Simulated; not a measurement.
A relaxed cell of HfZr2Te6 is given with its symmetry left out. The cell was found from a structure generator's guess, not taken from experiment.

Method: DFT PBE, scalar-relativistic, plane waves, PAW. Cutoff 420 eV, Γ-centred mesh, Gaussian smearing, no spin polarisation.

```
Zr Hf Te
1.0
     6.89442    0.00000    0.00000
    -3.44721    5.97074    0.00000
     0.00000    0.00000    7.11338
Zr Hf Te
2 1 6
Direct
  0.33333 0.66667 0.00000
  0.66667 0.33333 0.00000
  0.00000 0.00000 0.00000
  0.66874 0.00000 0.74895
  0.33126 0.33126 0.74895
  0.00000 0.66874 0.74895
  0.33126 0.00000 0.25105
  0.00000 0.33126 0.25105
  0.66874 0.66874 0.25105
```

Formation energies are uncorrected and refer to the elements' standard structures at the same level.

(1) Find its symmetry and describe it.

(2) What is its formation energy per atom?

(3) Is it a metal?

Answers

(1) P-31m (No. 162), with Zr and Hf ordered on cadmium iodide sites. Conventional cell: a = 6.894 Å, c = 7.113 Å. Around Zr lie 6 Te at 2.92 Å; around Hf lie 6 Te at 2.90 Å; Te is surrounded by 1 Hf at 2.90 Å and 2 Zr at 2.92 Å.

(2) −0.87 eV/atom. A negative formation energy is needed for stability but isn't enough: competing phases decide.

(3) Yes, bands cross the Fermi level on the 6×6×6 mesh.

The last run used a 6×6×6 mesh for its 9-atom cell and Gaussian smearing of 0.10 eV. Weakly bound directions are ill-defined at this level, which has no dispersion term. Spin–orbit coupling, which can matter for Hf and Te, is left out. The reference form of Te is held partly by dispersion forces, which this level lacks. Symmetry constrained the relaxation, so the result can be a saddle point.

Wall times with 9 atoms in the input, where recorded: PBE single point (2 runs), 22 to 75 s each; PBE cell relaxation (2 runs), 2.1 to 4.8 min each. They ran on one thread of Intel Xeon Platinum 8259CL (Skylake/Cascade Lake). Launch command: `dft run input.yaml --threads 1 --pin off --max-ram 2560MiB --backend cpu --events-out ev --progress --plain --runs-dir out`. This isn't a like-for-like benchmark. The hosts were shared, and the program was a development build.
